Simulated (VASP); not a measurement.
# W3C4 in VASP: relaxation of the atoms with PBE

Aim: the relaxation of the atoms of W3C4 with PBE.

Program: VASP 6.6.1. These are calculated values, not measurements. Logs are shortened: lines on timing, memory, paths and dates and some standing lists are left out, and cuts for length are marked.

## 1. The structure

The cell holds a slab with vacuum, 7 atoms: a = 2.923 Å, b = 2.923 Å, c = 28.999 Å, α = 90.00°, β = 90.00°, γ = 120.00°.

The cell was built by a generator and needn't be a form met in nature.

## 2. Relaxation of the atoms, PBE

File INCAR:

```
PREC     = Accurate       # precision mode
ENCUT    = 520            # plane-wave cutoff, eV
EDIFF    = 1E-6           # SCF threshold, eV
ISMEAR   = 1              # smearing method
SIGMA    = 0.1            # smearing width, eV
LREAL    = False          # projectors in reciprocal space
LASPH    = True           # aspherical terms in the spheres
NELM     = 120            # most SCF steps
ALGO     = Normal         # electronic algorithm
ISIF     = 2              # what is computed and relaxed
LWAVE    = False          # write WAVECAR
LCHARG   = False          # write CHGCAR
LDIPOL   = True         
IDIPOL   = 3            
DIPOL    = 0.5 0.5 0.500
GGA      = PE             # functional
IBRION   = 2              # ionic algorithm
NSW      = 90             # ionic steps
EDIFFG   = -0.02          # ionic threshold
KPAR     = 2
```

File KPOINTS:

```
Automatic mesh
0
Gamma
  13 13 1
```

File POSCAR:

```
W3C4
1.0
    1.4613884900      2.5311991400      0.0000000000
   -2.9227769700      0.0000000000      0.0000000000
    0.0000000000      0.0000000000     28.9990871400
C W
4 3
Selective dynamics
Direct
    0.6666670000      0.3333330000      0.3524663600  F F F
    0.6666670000      0.3333330000      0.4508221200  T T T
    0.6666670000      0.3333330000      0.5491778800  T T T
    0.6666670000      0.3333330000      0.6475336400  T T T
    0.0000000000      0.0000000000      0.4016442400  T T T
    0.0000000000      0.0000000000      0.5000000000  T T T
    0.0000000000      0.0000000000      0.5983557600  T T T
```

Potentials or basis: VASP PAW PBE potentials, release 64 (C, W_sv).

Run with:

```sh
cat potpaw_PBE.64/C/POTCAR potpaw_PBE.64/W_sv/POTCAR > POTCAR
mpirun -np 2 vasp_std > vasp.out
```

OUTCAR:

```text
PREC = Accurate
   ENCUT = 520
   EDIFF = 1E-6
   ISMEAR = 1
   LREAL = False
   LASPH = True
   NELM = 120
   ISIF = 2
   GGA = PE
   IBRION = 2
   NSW = 90
   EDIFFG = -0.02

 ion  position               nearest neighbor table
   1  0.667  0.333  0.352-   5 2.21   5 2.21   5 2.21
   2  0.667  0.333  0.451-   5 2.21   6 2.21   5 2.21   6 2.21   5 2.21   6 2.21
   3  0.667  0.333  0.549-   7 2.21   6 2.21   7 2.21   6 2.21   7 2.21   6 2.21
   4  0.667  0.333  0.648-   7 2.21   7 2.21   7 2.21
   5  0.000  0.000  0.402-   2 2.21   1 2.21   2 2.21   1 2.21   2 2.21   1 2.21   6 2.85
   6  0.000  0.000  0.500-   2 2.21   3 2.21   2 2.21   3 2.21   2 2.21   3 2.21   5 2.85   7 2.85

   7  0.000  0.000  0.598-   3 2.21   4 2.21   3 2.21   4 2.21   3 2.21   4 2.21   6 2.85

  LATTYP: Found a hexagonal cell.
 ALAT       =     2.9227770023
 C/A-ratio  =     9.9217583543

  Lattice vectors:

 A1 = (   1.4613884900,   2.5311991400,   0.0000000000)
 A2 = (  -2.9227769700,   0.0000000000,   0.0000000000)
 A3 = (   0.0000000000,   0.0000000000,  28.9990871400)

Analysis of symmetry for initial positions (statically):
=====================================================================
 Subroutine PRICEL returns:
 Original cell was already a primitive cell.

 Routine SETGRP: Setting up the symmetry group for a
 hexagonal supercell.

 Subroutine GETGRP returns: Found 12 space group operations
 (whereof 12 operations were pure point group operations)
 out of a pool of 24 trial point group operations.

The static configuration has the point symmetry D_3h.

Analysis of symmetry for dynamics (positions and initial velocities):
=====================================================================
 Subroutine PRICEL returns:
 Original cell was already a primitive cell.

 Routine SETGRP: Setting up the symmetry group for a
 hexagonal supercell.

 Subroutine GETGRP returns: Found 12 space group operations
 (whereof 12 operations were pure point group operations)
 out of a pool of 24 trial point group operations.

The dynamic configuration has the point symmetry D_3h.

Analysis of constrained symmetry for selective dynamics:
=====================================================================
 Subroutine PRICEL returns:
 Original cell was already a primitive cell.

 Routine SETGRP: Setting up the symmetry group for a
 hexagonal supercell.

 Subroutine GETGRP returns: Found  6 space group operations
 (whereof  6 operations were pure point group operations)
 out of a pool of 24 trial point group operations.

The constrained configuration has the point symmetry C_3v.

 Subroutine INISYM returns: Found  6 space group operations
 (whereof  6 operations are pure point group operations),
 and found     1 'primitive' translations

----------------------------------------------------------------------------------------

                                     Primitive cell

  volume of cell :     214.5390

  direct lattice vectors                    reciprocal lattice vectors
     1.461388490  2.531199140  0.000000000     0.000000000  0.395069666  0.000000000
    -2.922776970  0.000000000  0.000000000    -0.342140372  0.197534834  0.000000000
     0.000000000  0.000000000 28.999087140     0.000000000  0.000000000  0.034483844

  length of vectors
     2.922777002  2.922776970 28.999087140     0.395069666  0.395069671  0.034483844

  position of ions in fractional coordinates (direct lattice)
     0.666667000  0.333333000  0.352466360
     0.666667000  0.333333000  0.450822120
     0.666667000  0.333333000  0.549177880
     0.666667000  0.333333000  0.647533640
     0.000000000  0.000000000  0.401644240
     0.000000000  0.000000000  0.500000000
     0.000000000  0.000000000  0.598355760

  ion indices of the primitive-cell ions
   primitive index   ion index
                 1           1
                 2           2
[... 53 lines left out ...]
  0.384615  0.230769  0.000000      6.000000
  0.307692  0.307692  0.000000      6.000000
   k-points           NKPTS =     21   k-points in BZ     NKDIM =     21   number of bands    NBANDS=     34
   number of dos      NEDOS =    301   number of ions     NIONS =      7
   total plane-waves  NPLWV = 124416
   dimension x,y,z NGX =    24 NGY =   24 NGZ =  216
   dimension x,y,z NGXF=    48 NGYF=   48 NGZF=  432
   ions per type =               4   3
   NGX,Y,Z   is equivalent  to a cutoff of  13.65, 13.65, 12.38 a.u.
   NGXF,Y,Z  is equivalent  to a cutoff of  27.30, 27.30, 24.77 a.u.
 SYSTEM =  unknown system
   PREC   = accura    normal or accurate (medium, high low for compatibility)
   ISTART =      0    job   : 0-new  1-cont  2-samecut
   ICHARG =      2    charge: 1-file 2-atom 10-const
   ISPIN  =      1    spin polarized calculation?
   LNONCOLLINEAR =      F non collinear calculations
   LSORBIT =      F    spin-orbit coupling
   LASPH  =      T    aspherical Exc in radial PAW
   ENCUT  =  520.0 eV  38.22 Ry    6.18 a.u.   5.43  5.43 53.92*2*pi/ulx,y,z
   NELM   =    120;   NELMIN=  2; NELMDL= -5     # of ELM steps
   EDIFF  = 0.1E-05   stopping-criterion for ELM
   LREAL  =      F    real-space projection
   EDIFFG = -.2E-01   stopping-criterion for IOM
   NSW    =     90    number of steps for IOM
   IBRION =      2    ionic relax: 0-MD 1-quasi-New 2-CG
   NFREE  =      1    steps in history (QN), initial steepest desc. (CG)
   ISIF   =      2    stress and relaxation
   ISYM   =      2    0-nonsym 1-usesym 2-fastsym
   POTIM  = 0.5000    time-step for ionic-motion
   TEBEG  =    0.0;   TEEND  =   0.0 temperature during run
   PSTRESS=    0.0 pullay stress
   NELECT =      58.0000    total number of electrons
   NUPDOWN=      -1.0000    fix difference up-down
   EMIN   =  10.00;   EMAX   =-10.00  energy-range for DOS
   EFERMI =   0.00;   METHOD = LEGACY
   ISMEAR =     1;   SIGMA  =   0.10  broadening in eV -4-tet -1-fermi 0-gaus
   EFERMI_NEDOS =   21; number of points for ismear=-14 and -15
   IALGO  =     38    algorithm
   IMIX   =      4    mixing-type and parameters
     AMIX     =   0.40;   BMIX     =  1.00
     AMIX_MAG =   1.60;   BMIX_MAG =  1.00
  volume/ion in A,a.u.               =      30.65       206.83
  Fermi-wavevector in a.u.,A,eV,Ry     =   1.058560  2.000388 15.245992  1.120549
  Thomas-Fermi vector in A             =   2.193874
   LORBIT       =      0    0 simple, 1 ext, 2 COOP (PROOUT), +10 PAW based schemes
   GGA     = PE    functional components
   LHFCALC =     F    Hartree Fock is set to
   AEXX    =    0.0000 exact exchange contribution
   IVDW    =     0    specifies the selected vdW correction
   LEPSILON=     F    determine dielectric tensor
   LRPA    =     F    only Hartree local field effects (RPA)
 conjugate gradient relaxation of ions
 non-spin polarized calculation
 Methfessel and Paxton  Order N= 1 SIGMA  =   0.10
  energy-cutoff  :      520.00
  volume of cell :      214.54
 maximum number of plane-waves:      5891
 NGX is ok and might be reduce to    24
   NGX = 11   NGY = 11   NGZ =107

--------------------------------------- Ionic step        1  -------------------------------------------

 number of electron      58.0000005 magnetization

 Free energy of the ion-electron system (eV)
  ---------------------------------------------------
  ext. energy  EPLUGINS =         0.00000000
  ---------------------------------------------------
  free energy    TOTEN  =       -69.39992292 eV

  energy without entropy =      -69.39755726  energy(sigma->0) =      -69.39913436

------------------------ aborting loop because EDIFF is reached ----------------------------------------

  FORCE on cell =-STRESS in cart. coord.  units (eV):
  Direction    XX          YY          ZZ          XY          YZ          ZX
  --------------------------------------------------------------------------------------
  -------------------------------------------------------------------------------------
  Total       -0.3958817     -0.3958817     -9.3213041     -0.0000000      0.0000000      0.0000000
  in kB       -2.9564440     -2.9564441    -69.6114922     -0.0000000      0.0000000      0.0000000
  external PRESSURE =     -25.1747934 kB  Pullay stress =       0.0000000 kB
[... 104 lines left out ...]
  FREE ENERGIE OF THE ION-ELECTRON SYSTEM (eV)
  ---------------------------------------------------
  free  energy   TOTEN  =       -70.8051845015 eV

  energy  without entropy=      -70.8072437897  energy(sigma->0) =      -70.80587093

 vacuum level on the upper side and lower side of the slab       (xc-potential included)        -0.036         0.022

[... ionic steps 4 to 26 ...]

--------------------------------------- Ionic step       27  -------------------------------------------

 number of electron      58.0000005 magnetization

------------------------ aborting loop because EDIFF is reached ----------------------------------------
[... 71 lines left out ...]
  FREE ENERGIE OF THE ION-ELECTRON SYSTEM (eV)
  ---------------------------------------------------
  free  energy   TOTEN  =       -71.2465784010 eV

  energy  without entropy=      -71.2475571202  energy(sigma->0) =      -71.24690464

 dipolmoment           0.000000      0.000000      0.000752 electrons x Angstroem

--------------------------------------- Ionic step       29  -------------------------------------------

 number of electron      58.0000005 magnetization

 dipolmoment           0.000000      0.000000     -0.000011 electrons x Angstroem

 Free energy of the ion-electron system (eV)
  ---------------------------------------------------
  ext. energy  EPLUGINS =         0.00000000
  ---------------------------------------------------
  free energy    TOTEN  =       -71.24665333 eV

  energy without entropy =      -71.24762231  energy(sigma->0) =      -71.24697632

 E-fermi :  -0.8884     XC(G=0):  -4.9895

 val. band max:       -0.9497654016   @ k =   0.4615   0.0769   0.0000
 cond. band min:      -0.8619162589   @ k =   0.0769   0.0000   0.0000
 fundamental gap:      0.0878491427
 Fermi energy:        -0.8883907530

 k-point     1 :       0.0000    0.0000    0.0000
  band No.  band energies     occupation
      1     -74.7084      2.00000
      2     -74.6911      2.00000
      3     -74.6848      2.00000
      4     -39.2305      2.00000
      5     -38.9917      2.00000
      6     -38.8089      2.00000
[... 766 lines left out ...]
     33       1.9077      0.00000
     34       2.8206      0.00000

------------------------ aborting loop because EDIFF is reached ----------------------------------------

 vacuum level on the upper side and lower side of the slab       (xc-potential included)        -0.082        -0.041

  FORCE on cell =-STRESS in cart. coord.  units (eV):
  Direction    XX          YY          ZZ          XY          YZ          ZX
  --------------------------------------------------------------------------------------
  -------------------------------------------------------------------------------------
  Total        7.7899357      7.7899359     -0.2545155      0.0000000     -0.0000000      0.0000000
  in kB       58.1752337     58.1752353     -1.9007219      0.0000001     -0.0000000      0.0000000
  external PRESSURE =      38.1499157 kB  Pullay stress =       0.0000000 kB
[... 22 lines left out ...]
  FREE ENERGIE OF THE ION-ELECTRON SYSTEM (eV)
  ---------------------------------------------------
  free  energy   TOTEN  =       -71.2466533304 eV

  energy  without entropy=      -71.2476223138  energy(sigma->0) =      -71.24697632

 reached required accuracy - stopping structural energy minimisation

 vacuum level on the upper side and lower side of the slab         5.351         5.383
```

Run time: 29 min. Hardware: 2 MPI ranks of Intel Xeon Platinum 8259CL at 2.50GHz (Skylake/Cascade Lake), shared host; peak memory 0.43 GiB.

What came out:

- Free energy: -71.2467 eV
- Energy gained by relaxing: 263.8 meV/atom
- Ionic steps: 29
- Band gap on the k mesh: none (metal or under the smearing width)

Step by step:
```tsv
step	energy change (eV)	largest force (eV/Å)	pressure (GPa)
1	0.0000	5.3594	-2.52
2	-1.0519	5.1017	1.18
3	-1.4053	2.9051	-1.13
4	-1.4053	2.9550	-1.21
5	-1.5112	1.8503	-1.06
6	-1.5126	1.6979	-1.02
7	-1.5626	1.5853	-0.62
8	-1.5779	1.4802	-0.17
9	-1.6127	1.4441	-0.01
10	-1.6839	1.3361	0.55
11	-1.6515	1.9641	2.02
12	-1.7009	1.2536	1.01
13	-1.7358	1.0703	1.32
14	-1.8052	0.7784	2.32
15	-1.7821	1.1821	4.62
16	-1.8227	0.6799	3.15
17	-1.8363	0.3673	3.27
18	-1.8413	0.1822	3.42
19	-1.8435	0.1791	3.48
20	-1.8456	0.1729	3.59
21	-1.8456	0.1722	3.61
22	-1.8464	0.0976	3.76
23	-1.8464	0.0981	3.74
24	-1.8465	0.0714	3.75
25	-1.8465	0.0616	3.75
26	-1.8465	0.0566	3.76
27	-1.8466	0.0444	3.78
28	-1.8467	0.0415	3.79
29	-1.8467	0.0333	3.81
```

Final structure:
```yaml
crystal:
  lattice:
    - [1.46139, 2.53120, 0.00000]
    - [-2.92278, 0.00000, 0.00000]
    - [0.00000, 0.00000, 28.99909]
  atoms:
    - { symbol: C, position: [0.66667, 0.33333, 0.35247] }
    - { symbol: C, position: [0.66667, 0.33333, 0.44255] }
    - { symbol: C, position: [0.66667, 0.33333, 0.53860] }
    - { symbol: C, position: [0.66667, 0.33333, 0.62865] }
    - { symbol: W, position: [0.00000, 0.00000, 0.39027] }
    - { symbol: W, position: [0.00000, 0.00000, 0.49056] }
    - { symbol: W, position: [0.00000, 0.00000, 0.59087] }
```

Levels at points of the mesh, in eV from the Fermi level:
```csv
k point,band 27,band 28,band 29,band 30,band 31,band 32
"(0.00, 0.00, 0.00)",-1.49,0.03,0.62,0.62,1.30,2.06
```
